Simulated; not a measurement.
# NaNbS$_{2}$, a known structure type with other elements, at an estimated volume

```xyz
8
Lattice="1.6786 2.9074 0.0000 -1.6786 2.9074 0.0000 0.0000 0.0000 14.8408" Properties=species:S:1:pos:R:3 pbc="T T T"
S    -0.0002    1.9384    2.0926
S    -0.0002    3.8765    9.5130
S    -0.0002    1.9384    5.3278
S     0.0000    3.8767   12.7482
Nb    0.0000    0.0000    3.7102
Nb    0.0000    0.0000   11.1306
Na    0.0000    0.0000    0.0000
Na    0.0000    0.0000    7.4204
```

The numbers come from plane-wave PAW DFT: r2SCAN, no spin polarisation, 500 eV, 12×12×3 Γ-centred k points, fermi-dirac occupations (width 0.1 eV). Nothing was relaxed.

(1) What is the character of the valence top and the conduction bottom?

(2) What is the band gap?

(3) What does the stress say?

(4) Is it stable against the elements?

(5) Which atom feels the largest force, and which way?

(6) How is the charge shared?

(7) Describe some of the short contacts.

Origin: a known structure type with other elements, at an estimated volume, so it need not be a known compound.

Answers

(1) Within 0.7 eV of the edges, the states project mainly on Nb d (80 %) and S p (15 %) below the gap and on Nb d (54 %), Na s (17 %) and S p (17 %) above it.

(2) The gap is 0.83 eV, indirect (the least direct gap found is 1.48 eV). A semilocal functional usually gives too small a gap.

(3) The pressure is -1.5 GPa (compression positive), so with the atoms held at these fractions the cell would first shrink. The principal stresses -7.8, 1.6, 1.6 GPa differ, so its shape would change too.

(4) -1.41 eV an atom against the elements' usual phases (free molecules for gases, crystals otherwise, with no correction for O₂ or N₂), so it is bound against them; other compounds may still compete. Relaxing would lower it.

(5) The largest is on S1 (and as large on other atoms): 0.44 eV/Å, components (0.00, 0.00, 0.44). It makes 50° with the line to a nearest neighbour, Nb5 at 2.52 Å.

(6) Bader charges in e: Na +0.85, Nb +1.51, S -1.18. In the mean Nb gives up most and S takes most.

(7) S–Nb at 2.52 Å: least valence density 0.46 e/Å³ and ELF 0.29 there. S–Na at 2.85 Å: least valence density 0.09 e/Å³ and ELF 0.02 there, a closed-shell (ionic or weak) contact. Na–Na at 3.36 Å: least valence density 0.03 e/Å³ and ELF 0.03 there, so no covalent bond. Both are smooth PAW fields, read partly inside the augmentation spheres.

Timing: the run behind this (8 atoms in its input) needed 93 s of wall time on one thread (processor not recorded). The program was a development build.
